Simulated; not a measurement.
Method: DFT PBE, scalar-relativistic, plane waves, PAW. Each cell gets a short relaxation within its symmetry: 420 eV, a coarse mesh through Γ, smearing of 0.2 eV, at most 16 steps to 0.08 eV/Å and 0.8 GPa. No spin polarisation. Energies are free energies per atom, good to about 0.1 eV/atom between metallic cells, end volumes are rough, and groups of ends are read at 0.1 Å.

Two unrelaxed guesses for Ca₂Zr₂Sn₃Te₂:

A.

```
CELL_PARAMETERS angstrom
5.42191 0.00000 0.00000
0.00000 5.42191 0.00000
0.00000 0.00000 9.77264
ATOMIC_POSITIONS crystal
Ca 0.50000 0.50000 0.16770
Ca 0.50000 0.50000 0.83230
Zr 0.50000 0.00000 0.50000
Zr 0.00000 0.50000 0.50000
Sn 0.50000 0.50000 0.50000
Sn 0.50000 0.00000 0.00000
Sn 0.00000 0.50000 0.00000
Te 0.00000 0.00000 0.80008
Te 0.00000 0.00000 0.19992
```

B.

```
CELL_PARAMETERS angstrom
6.99472 0.00000 0.00000
-3.49736 6.05761 0.00000
0.00000 0.00000 6.57808
ATOMIC_POSITIONS crystal
Ca 0.33333 0.66667 0.00000
Ca 0.66667 0.33333 0.00000
Zr 0.00000 0.00000 0.00000
Zr 0.00000 0.00000 0.50000
Sn 0.68375 0.00000 0.00000
Sn 0.00000 0.68375 0.00000
Sn 0.31625 0.31625 0.00000
Te 0.33333 0.66667 0.50000
Te 0.66667 0.33333 0.50000
```

Question: Compare their energies before and after the relaxation.

Answer: As given, A is lower by 2.06 eV/atom. Relaxed, A is lower by 0.73 eV/atom, so the order holds. A goes from P4/mmm at 31.9 Å³/atom to P4/mmm at 31.2 Å³/atom and gains 0.33 eV/atom. B goes from P-62m at 31.0 Å³/atom to P-62m at 45.9 Å³/atom and gains 1.65 eV/atom. The closest pair in A goes from Zr–Sn at 2.71 Å to Zr–Sn at 2.67 Å. The closest pair in B goes from Zr–Sn at 2.21 Å to Zr–Sn at 2.78 Å. At the end: counting Ca, Sn or Zr atoms around Te (for each partner element, those within 1.25 times its shortest distance or 1.15 times the sum of covalent radii, where it is the nearest in units of that sum or under 1.3; a plus sign parts groups by distance over the sum of covalent radii), A has Te 4+4 and B has Te 2.

Spin–orbit coupling, which can matter for Te, is left out.

Run times: of two of the runs behind this (PBE cell relaxation; inputs of 9 atoms), the shorter took 1.9 min of wall time and the longer 3.6 min, on one thread of Arm Neoverse V1. Launch command: `dft run input.yaml --threads 1 --pin off --max-ram 2560MiB --backend cpu --events-out ev --progress --plain --runs-dir out`. The hosts were shared, so the times are rough. The program was a development build.
